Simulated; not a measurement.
**Li started on a N site next to N started in the widest void in zincblende BN, 65 atoms, charge 0**

All numbers come from an electronic-structure code (PAW, plane waves, no spin–orbit coupling) at the single k point (¼, ¼, ¼) without its symmetry partners. The atoms were relaxed with PBEsol in a fixed cell; other functionals are single points on those atoms unless said otherwise. The valence top and gap of the host come from its small cell on a dense mesh, with the band extrema sought between the mesh points, lined up by the mean potential, PBEsol gap 4.30 eV, HSE06 gap 5.80 eV.

Relaxed structure:

```cif
data_structure
_symmetry_space_group_name_H-M 'P 1'
_symmetry_Int_Tables_number 1
_cell_length_a 7.2116
_cell_length_b 7.2116
_cell_length_c 7.2116
_cell_angle_alpha 90.000
_cell_angle_beta 90.000
_cell_angle_gamma 90.000
_cell_volume 375.05
loop_
_atom_site_label
_atom_site_type_symbol
_atom_site_fract_x
_atom_site_fract_y
_atom_site_fract_z
_atom_site_occupancy
B1 B 0.99943 0.00123 0.99181 1
B2 B 0.99948 0.99917 0.49231 1
B3 B 0.00061 0.49939 0.99225 1
B4 B 0.00274 0.49909 0.48926 1
B5 B 0.49696 0.00210 0.99406 1
B6 B 0.49949 0.00003 0.49049 1
B7 B 0.49289 0.49185 0.99985 1
B8 B 0.50414 0.49927 0.49174 1
B9 B 0.24861 0.25019 0.99163 1
B10 B 0.25058 0.25038 0.49227 1
B11 B 0.24768 0.75285 0.99414 1
B12 B 0.24978 0.75031 0.49062 1
B13 B 0.75051 0.24905 0.99212 1
B14 B 0.75057 0.24696 0.48914 1
B15 B 0.75816 0.75702 0.00001 1
B16 B 0.75095 0.74562 0.49146 1
B17 B 0.24967 0.00006 0.24344 1
B18 B 0.24762 0.00222 0.74296 1
B19 B 0.24967 0.50046 0.24378 1
B20 B 0.24975 0.49949 0.74135 1
B21 B 0.74937 0.00012 0.24368 1
B22 B 0.75025 0.99991 0.74108 1
B23 B 0.75153 0.49826 0.24201 1
B24 B 0.76178 0.48791 0.72594 1
B25 B 0.00020 0.24949 0.24159 1
B26 B 0.00183 0.24785 0.74142 1
B27 B 0.00116 0.74935 0.24337 1
B28 B 0.99955 0.75097 0.74154 1
B29 B 0.50030 0.24856 0.24325 1
B30 B 0.49874 0.25020 0.74143 1
B31 B 0.49884 0.75097 0.24428 1
B32 B 0.45669 0.79244 0.77009 1
N1 N 0.12500 0.12536 0.11727 1
N2 N 0.12433 0.12625 0.61733 1
N3 N 0.12441 0.62555 0.11882 1
N4 N 0.12569 0.62538 0.61686 1
N5 N 0.62489 0.12590 0.11857 1
N6 N 0.62513 0.12475 0.61672 1
N7 N 0.62539 0.62517 0.11797 1
N8 N 0.37320 0.37323 0.11988 1
N9 N 0.37611 0.37588 0.61728 1
N10 N 0.37422 0.87602 0.12020 1
N11 N 0.36821 0.88254 0.61203 1
N12 N 0.87571 0.37464 0.11641 1
N13 N 0.88223 0.36823 0.61276 1
N14 N 0.87706 0.87727 0.11983 1
N15 N 0.87470 0.87443 0.61721 1
N16 N 0.37526 0.12569 0.36736 1
N17 N 0.37391 0.12825 0.86779 1
N18 N 0.37628 0.62508 0.36804 1
N19 N 0.36882 0.62547 0.87194 1
N20 N 0.87567 0.12383 0.36651 1
N21 N 0.87502 0.12516 0.86712 1
N22 N 0.87819 0.62435 0.36472 1
N23 N 0.87731 0.62442 0.86639 1
N24 N 0.12648 0.37478 0.36659 1
N25 N 0.12510 0.37530 0.86722 1
N26 N 0.12469 0.87523 0.36745 1
N27 N 0.12222 0.87653 0.86801 1
N28 N 0.62591 0.37223 0.36469 1
N29 N 0.62595 0.37307 0.86609 1
N30 N 0.62540 0.87426 0.36798 1
N31 N 0.62483 0.88127 0.87137 1
N32 N 0.63903 0.61166 0.60518 1
Li1 Li 0.61793 0.63193 0.84348 1
```

Chemical potentials μ are those of reference phases of the elements at zero temperature by the same functional (the usual solids, diamond for C, grey Sn, and the molecules H2, N2, O2, F2, Cl2, Br2 and S8).

```tsv
functional	E(defect) − E(host) − Σ nμ + q·E_VBM (eV)	monopole (eV)	alignment (eV)	formation energy at E_F = VBM (eV)	moment (μB)	wall time, shared host
PBEsol	7.58	0.00	0.00	7.58	1.0	65 s on NVIDIA H100 (relaxation)
```

Estimate the formation energy and moment that HSE06 gives on these atoms.

7.98 eV at E_F = VBM, moment 1.0 μB.

HSE06 one-electron levels near the gap (the ten most localised at most), from the host's valence top:

| level (eV) | spin | filling | atoms sharing it | element of the atom with most weight |
| --- | --- | --- | --- | --- |
| 0.10 | up | 1.00 | 11.9 | N |
| 0.19 | down | 1.00 | 9.3 | N |
| 4.78 | up | 1.00 | 7.5 | B |

The charge may sit partly in a band of the host, at the cell's one k point and not at the band edge; then the formation energy is too high and the charge correction doesn't apply as it stands.

All elements are taken at their own reference at once; growth conditions shift these energies, within the limits that competing phases set.

One k point and a cell of this size can leave errors of several tenths of an eV in such numbers.
